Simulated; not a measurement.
## Relaxing MgTe₂

Computed with an electronic-structure code, DFT PBE, scalar-relativistic, plane waves, PAW. Cutoff 420 eV, Γ-centred k mesh, Gaussian smearing, no spin polarisation in the final step.

MgTe₂ was placed on the beta-cristobalite structure type (Fd-3m, No. 227), with Mg in place of Si, Te in place of O, at a guessed volume.

```
CELL_PARAMETERS angstrom
0.00000 4.65245 4.65245
4.65245 0.00000 4.65245
4.65245 4.65245 0.00000
ATOMIC_POSITIONS crystal
Mg 0.50000 0.50000 0.50000
Mg 0.75000 0.75000 0.75000
Te 0.62500 0.62500 0.62500
Te 0.12500 0.62500 0.62500
Te 0.62500 0.62500 0.12500
Te 0.62500 0.12500 0.62500
```

Cell and atoms relax at zero pressure; the relaxation can't lower the symmetry of the start. After a coarse first stage the cell is made exact in the group found at 0.06 Å.

Formation energies are uncorrected and refer to the elements' standard structures at the same level.

Q: What does it relax into?

A: It keeps Fd-3m (No. 227). The result has the beta-cristobalite structure. Conventional cell: a = 12.481 Å. Mg has 4 Te at 2.70 Å; Te has 2 Mg at 2.70 Å.

```cif
data_structure
_symmetry_space_group_name_H-M 'Fd-3m:1'
_symmetry_Int_Tables_number 227
_cell_length_a 12.4805
_cell_length_b 12.4805
_cell_length_c 12.4805
_cell_angle_alpha 90.000
_cell_angle_beta 90.000
_cell_angle_gamma 90.000
_cell_volume 1944.01
loop_
_atom_site_label
_atom_site_type_symbol
_atom_site_symmetry_multiplicity
_atom_site_Wyckoff_symbol
_atom_site_fract_x
_atom_site_fract_y
_atom_site_fract_z
_atom_site_occupancy
Mg1 Mg 8 a 0.50000 0.00000 0.50000 1
Te1 Te 16 c 0.12500 0.12500 0.12500 1
```

Q: What are its volume, energy, density and gap?

A: The volume per atom is 81.00 Å³, the density is 1.91 g/cm³ and the energy over the elements is 0.25 eV/atom. The gap on the 6×6×6 mesh is 0 eV (a metal).

The final run used a 6×6×6 mesh on its 6-atom cell and 0.10 eV smearing. For metals, differences of a few meV/atom aren't resolved. Spin–orbit coupling is left out. Symmetry constrained the relaxation, so the result can be a saddle point. The steps took roughly 90 core-seconds in all.

Cost: 3 runs of about 1.5 core-minutes in all, on Intel Xeon 6975P-C (Granite Rapids) (shared hosts).